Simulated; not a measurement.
# Ca: levels along high-symmetry lines

```yaml
crystal:
  lattice:
    - [0.00000, 4.30210, 4.30210]
    - [4.30210, 0.00000, 4.30210]
    - [4.30210, 4.30210, 0.00000]
  atoms:
    - { symbol: Ca, position: [0.00000, 0.00000, 0.00000] }
    - { symbol: Ca, position: [0.25000, 0.25000, 0.25000] }
```

Atom numbers follow the list: Ca1, Ca2.

The cell was built from the diamond type and relaxed in the same program, and has space group Fd-3m; it needn't be a known or the stable phase.

These are results of an electronic-structure code, DFT, r2SCAN, all-electron LAPW, scalar-relativistic, not measurements.

The runs use a Γ-centred 11×11×11 k mesh, Fermi–Dirac smearing of 0.05 eV, basis error target 0.5 meV/atom, no spin polarisation.

Points in fractions of the reciprocal vectors of this cell: Γ (0, 0, 0), X (0.5, 0, 0.5), U (0.625, 0.25, 0.625), K (0.375, 0.375, 0.75), L (0.5, 0.5, 0.5), W (0.5, 0.25, 0.75). The path joins them by straight lines in the order Γ–X–U–K–Γ–L–W–X; legs that retrace an earlier one aren't tabulated. Energies are in eV from the Fermi level.

(1) List the levels at W between -20 and 0.5 eV.

(2) List the levels at U between -20 and 0.5 eV.

(3) List the levels at K between -20 and 0.5 eV.

(4) What is the band gap?

Results:

(1) -1.04 (×2), -0.07 (×2).

(2) -1.31, -0.91, -0.22, 0.48.

(3) -1.31, -0.91, -0.22, 0.48.

(4) none: bands cross the Fermi level, a metal.

The run behind this (2 atoms in its input) needed 10 s on one thread of Arm Neoverse V2. Launch command: `dft run input.yaml --threads 1 --pin off --max-ram 2048MiB --backend cpu --events-out ev --progress --plain --runs-dir out`. The host was shared, so the time is rough. The program was a development build.
